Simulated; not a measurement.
Relaxed sheet of Ta₂NF₂ (a trial structure of the M2XT2 hcp type):

```
CELL_PARAMETERS angstrom
2.93753 0.00000 0.00000
-1.46876 2.54397 0.00000
0.00000 0.00000 35.26631
ATOMIC_POSITIONS crystal
Ta 0.33333 0.66667 0.52055
Ta 0.66667 0.33333 0.44354
N 0.00000 0.00000 0.48205
F 0.00000 0.00000 0.56318
F 0.00000 0.00000 0.40091
```

Level of theory: DFT PBE+D3(BJ), scalar-relativistic, plane waves, PAW. Plane waves to 420 eV, a k mesh through Γ of 15×15×1 on the computed 5-atom cell and Gaussian smearing (0.10 eV); no spin polarisation. The sheet is isolated along c (Coulomb cut-off).

Atoms relax at each strain; stress is positive in compression. Unstrained: gap none (metal or semimetal), thickness 5.723 Å.

Task: How does it respond to strain along x (y held) of -2, +2, +5 %?

Result:
```json
{"strain (%)": "-2", "ΔE (meV/cell)": "24.2", "σxx (N/m)": "5.17", "σyy (N/m)": "1.61", "gap": "none (metal or semimetal)", "thickness (Å)": "5.777"}
{"strain (%)": "+2", "ΔE (meV/cell)": "23.1", "σxx (N/m)": "-4.78", "σyy (N/m)": "-1.39", "gap": "none (metal or semimetal)", "thickness (Å)": "5.676"}
{"strain (%)": "+5", "ΔE (meV/cell)": "134.0", "σxx (N/m)": "-10.60", "σyy (N/m)": "-3.09", "gap": "none (metal or semimetal)", "thickness (Å)": "5.609"}
```

Spin-orbit coupling is left out, which matters for the bands of heavy elements. Spin polarisation was left out, and a magnetic state may lie lower.

Wall times with 5 atoms in the input, where recorded: PBE+D3(BJ) cell relaxation, 49 s; PBE+D3(BJ) relaxation (3 runs), 1.8 to 2.5 min each. They ran on one thread (processor not recorded). Each time covers all that its run computed. The program was a development build.
